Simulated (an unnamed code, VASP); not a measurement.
# One calculation of C, two programs

```
C
1.0
     0.00000    1.77176    1.77176
     1.77176    0.00000    1.77176
     1.77176    1.77176    0.00000
C
1
Direct
  0.00000 0.00000 0.00000
```

Alike in both runs: task relaxation of cell and atoms; functional PBE; k mesh 16 × 16 × 16; occupations fermi-dirac, width 0.03 eV; no spin polarisation.

```csv
,VASP,unnamed code
version,VASP 6.6.1,unnamed code
potentials or method,"VASP PAW PBE potentials, release 64 (C)","PAW with the unnamed code's earlier generated frozen-core files (soft_1), scalar-relativistic"
plane-wave cutoff (eV),600,420
valence electrons in the cell,4,4
```

The unnamed code gave:

| Property | Result |
| --- | --- |
| relaxed volume (Å³/atom) | 7.35 |
| relaxed cell length with the largest relative difference (Å) | 2.182 |
| energy change over the relaxation (meV/atom) | -471 |

Question: What did VASP give for the same quantities?

Answer: Relaxed volume (Å³/atom): 7.34; relaxed cell length with the largest relative difference (Å): 2.182; energy change over the relaxation (meV/atom): -474.

Caveats: the volume moved by over 15 % (VASP).

How long it took:

|  | VASP | unnamed code |
| --- | --- | --- |
| wall time | not given | 7.6 s |
| run on | 1 core | 1 thread |
| processor | Intel Xeon 6975P-C | Arm Neoverse V1 |
| launch command | `mpirun -np 1 vasp_std > vasp.out` | `dft run input.yaml --threads 1 --pin off --max-ram 2048MiB --backend cpu --events-out ev --progress --plain --runs-dir out` |

Each time is that of a single run on a host shared with other jobs, which can slow it. The unnamed code's time covers its whole relaxation, of 9 steps. The unnamed code was a development build.
